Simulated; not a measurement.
GaP as a honeycomb monolayer, relaxed with r2SCAN: 4 runs, each a calculation of independent-particle optics. In-plane lattice: a = 3.869 Å, b = 3.869 Å, γ = 120.0°; thickness between the outer nuclei 0.27 Å. Around Ga lie 3 P at 2.25 Å; around P lie 3 Ga at 2.25 Å. The structure was generated, not taken from experiment, and needn't be the ground state; spin polarisation is off.

```yaml
crystal:
  lattice:
    - [3.86905, 0.00000, 0.00000]
    - [-1.93452, 3.35069, 0.00000]
    - [0.00000, 0.00000, 24.60000]
  atoms:
    - { symbol: Ga, position: [0.33333, 0.66667, 0.32780] }
    - { symbol: P, position: [0.66667, 0.33333, 0.33886] }
```
The sheet repeats along a and b alone.

On meshes this coarse, single peaks can be features of the mesh. No local fields, no excitons; the zone sum runs over the cells of the mesh, and ε∞ includes the bands left out of the spectrum. Up to four peaks are listed, those above 15 % of the tallest and inside the complete range; the four can differ from row to row. Rows marked drawn have settings drawn at random (some not listed).

```tsv
functional	k mesh	broadening (eV)	scissors (eV)	range (eV)	settings	direct gap on the mesh before scissors (eV)	ε∞ xx	ε∞ yy	ε∞ zz	complete up to (eV)	tallest peaks of mean ε₂ (eV)
PBE	6×6×1	0.1	0.00	0–13	chosen	2.28	2.66	2.66	1.45	13.0	2.65 3.00 4.30 5.45
r2SCAN	6×6×1	0.1	0.00	0–13	chosen	2.55	2.42	2.42	1.42	13.0	2.95 4.75 5.80
PBE	6×6×1	0.1	0.78 (to HSE06)	0–13	chosen	2.28	2.37	2.37	1.41	13.0	3.45 3.80 5.10 6.20
LDA	6×6×1	0.15	1.00	0–10	drawn	2.12	2.40	2.40	1.40	10.0	3.55 5.25
```

A sheet's ε refers to the whole height of the cell: ε − 1 falls as one over that height, zz lacks the depolarisation, and means are over the plane.

The fundamental gap is indirect (1.69 eV with PBE on 6×6×1); the table holds the direct one.

Timing: 4 timed runs behind this (inputs of 2 atoms) took 6.9 to 21 s of wall time each, on 4 threads of Arm Neoverse V1. Launch command: `dft run input.yaml --threads 4 --pin off --max-ram 5529MiB --backend cpu --events-out ev --progress --plain --runs-dir out`. The hosts were shared with other jobs. The program was a development build.
